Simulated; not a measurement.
Level of theory: DFT PBE, scalar-relativistic, plane waves, PAW. Settings: cutoff 420 eV, Γ-centred meshes spaced at most about 0.3 Å⁻¹, and about 0.25 Å⁻¹ or finer for metals (2π included), Gaussian smearing. No spin polarisation.

These are static total energies at zero pressure.

Compare these two cells of TeF3, each relaxed at this level.

1.

```yaml
crystal:
  lattice:
    - [4.58473, 0.00000, 0.00000]
    - [0.00000, 4.58473, 0.00000]
    - [0.00000, 0.00000, 4.58473]
  atoms:
    - { symbol: Te, position: [0.00000, 0.00000, 0.00000] }
    - { symbol: Te, position: [0.50000, 0.50000, 0.50000] }
    - { symbol: F, position: [0.00000, 0.50000, 0.25000] }
    - { symbol: F, position: [0.00000, 0.50000, 0.75000] }
    - { symbol: F, position: [0.25000, 0.00000, 0.50000] }
    - { symbol: F, position: [0.75000, 0.00000, 0.50000] }
    - { symbol: F, position: [0.50000, 0.75000, 0.00000] }
    - { symbol: F, position: [0.50000, 0.25000, 0.00000] }
```

2.

```yaml
crystal:
  lattice:
    - [4.47989, 0.00000, 0.00000]
    - [0.00000, 4.47989, 0.00000]
    - [0.00000, 0.00000, 4.47989]
  atoms:
    - { symbol: Te, position: [0.00000, 0.00000, 0.00000] }
    - { symbol: F, position: [0.50000, 0.00000, 0.00000] }
    - { symbol: F, position: [0.00000, 0.50000, 0.00000] }
    - { symbol: F, position: [0.00000, 0.00000, 0.50000] }
```

Task: Which would you expect to be lower, and how large is the difference?

Result: Cell 2 is lower, by 0.42 eV/atom. Cell 1 has space group Pm-3n (No. 223), 12.0 Å³/atom and no gap on its mesh; cell 2 has the ReO3 type, space group Pm-3m (No. 221), 22.5 Å³/atom and no gap. Counting F atoms around Te (those within 1.25 times the shortest such distance or 1.15 times the sum of covalent radii; the shortest distance is added where it is long for a bond), cell 1 has Te 12 from 2.6 Å and cell 2 has Te 6. The lower one is the more open, so pressure narrows the difference. Both come from invented guesses.

Spin–orbit coupling, which can matter for Te, is left out. In Pm-3m an odd number of electrons in the primitive cell allows no gap without spin; a larger cell or a magnetic state could open one. A magnetic state wasn't ruled out in cells without spin, among them Pm-3m. Cells relaxed within their symmetry can be saddle points.
